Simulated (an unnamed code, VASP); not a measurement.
# BeTe: VASP beside the unnamed code

The input INCAR:

```
ALGO = Fast ; DIPOL = 0.5 0.5 0.500
EDIFF = 1E-6 ; ENCUT = 520
GGA = PE ; IDIPOL = 3
ISIF = 2 ; ISMEAR = 0
IVDW = 12 ; LASPH = True
LCHARG = False ; LDIPOL = True
LREAL = False ; LWAVE = False
NBANDS = 11 ; NELM = 60
PREC = Accurate ; SIGMA = 0.1
```

The input KPOINTS:

```
k-points
0
Gamma
  6 6 1
```

File POSCAR:

```
BeTe
1.0
    3.9711116831      0.0000000000      0.0000000000
   -1.9855558416      3.4390835989      0.0000000000
    0.0000000000      0.0000000000     28.0000000000
Be Te
1 1
Direct
    0.3333333333      0.6666666667      0.5083571429
    0.6666666667      0.3333333333      0.4916428571
```

Input for the unnamed code:

```yaml
crystal:
  lattice:
    - [3.9711116831, 0.0, 0.0]
    - [-1.9855558416, 3.4390835989, 0.0]
    - [0.0, 0.0, 28.0]
  atoms:
    - { symbol: Be, position: [0.3333333333, 0.6666666667, 0.5083571429] }
    - { symbol: Te, position: [0.6666666667, 0.3333333333, 0.4916428571] }
  periodic: [true, true, false]
basis:
  ecutwfc: 420
kpoints:
  mp_grid: { grid: [6, 6, 1] }
hamiltonian:
  xc: pbe
  dispersion: d3bj
scf:
  occupations: { method: gaussian, width: 0.1 }
output:
  forces: true
  stress: true
  eigenvalues: true
```

The cell was built by a generator and needn't be a form met in nature.

Alike in both runs: task single point; functional PBE; dispersion D3(BJ); k mesh 6 × 6 × 1; occupations gaussian, width 0.1 eV; no spin polarisation.

|  | VASP | unnamed code |
| --- | --- | --- |
| version | VASP 6.6.1 | unnamed code |
| potentials or method | VASP PAW PBE potentials, release 64 (Be, Te) | scalar-relativistic, plane waves, PAW |
| plane-wave cutoff (eV) | 520 | 420 |
| valence electrons in the cell | 8 | 18 |

```csv
,VASP,unnamed code,unnamed code less VASP
gap on the k mesh at the Fermi level (eV),3.04,3.05,+0.008
least direct gap on the mesh (eV),3.11,3.11,+0.003
rms of the force components (eV/Å),0.168,0.173,+0.0052
```

Atom by atom the forces differ by 0.005 eV/Å (rms over components). The two sets of potentials don't hold the same shells in valence.

Caveats: spin-orbit coupling is left out, which moves the levels of the heavy elements.

Time and hardware:

- unnamed code: 2.5 s of wall time on 1 thread of an Intel Xeon 6975P-C (Granite Rapids), started by `dft run input.yaml --threads 1 --pin off --max-ram 3072MiB --backend cpu --events-out ev --progress --plain --runs-dir out`.

Each run was timed once on a host shared with other jobs, which can slow it. A run may also have computed things that aren't shown. The unnamed code was a development build.
